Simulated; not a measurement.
Method: DFT PBE, scalar-relativistic, plane waves, PAW. Cutoff 420 eV, Γ-centred meshes of about 0.25 Å⁻¹ or finer for metals and 0.3 Å⁻¹ for insulators (2π included), Gaussian smearing. No spin polarisation.

Temperature and zero-point effects are left out.

Two relaxed structures of ZnSe₄:

A.

```xyz
5
Lattice="1.9442 1.1225 8.1689 -1.9442 1.1225 8.1689 0.0000 -2.2450 8.1689" Properties=species:S:1:pos:R:3 pbc="T T T"
Zn    0.0000    0.0000    0.0000
Se    0.0000    0.0000   14.9052
Se    0.0000    0.0000    4.8322
Se    0.0000    0.0000   19.6747
Se    0.0000    0.0000    9.6017
```

B.

```xyz
5
Lattice="-3.8919 3.8919 2.2461 3.8919 -3.8919 2.2461 3.8919 3.8919 -2.2461" Properties=species:S:1:pos:R:3 pbc="T T T"
Zn    0.0000    0.0000    0.0000
Se    1.4174    5.6153    0.0000
Se    1.7235    2.4745    2.2461
Se    2.4745   -1.7235    2.2461
Se    2.1684    1.4174    0.0000
```

**Question.** Which would you expect to be lower, and how large is the difference?

**Answer.** A is lower, by 55 meV/atom. A has space group R-3m (No. 166), 21.4 Å³/atom and no gap on its mesh; B has space group I4/m (No. 87), 27.2 Å³/atom and no gap. Counting Se atoms around Zn (those within 1.25 times the shortest such distance or 1.15 times the sum of covalent radii), A has Zn 6 and B has Zn 4. B holds Se–Se chains (shortest 2.52 Å); in A the shortest Se–Se distance is 2.70 Å, near bonding range too. The denser one is the lower, and pressure would at first widen the difference. Both come from trial cells of a structure search, whose lowest cell (C2, 26.0 Å³/atom) lies 81 meV/atom below the lower of the two.

The zero gap of R-3m may come from the functional, which often closes small gaps, or the cell may be a true semimetal. Cells relaxed within their symmetry can be saddle points. Some structure types and database cells were kept out of the candidates from the start, so a known form may be missing.

Cost: 3 of the runs behind this (PBE cell relaxation; inputs of 5 atoms) needed 3.2 to 3.6 min of wall time each, on one thread of Intel Xeon at 2.7 GHz. Launch command: `dft run input.yaml --threads 1 --pin off --max-ram 2560MiB --backend cpu --events-out ev --progress --plain --runs-dir out`. The hosts were shared, so the times are rough. The program was a development build.
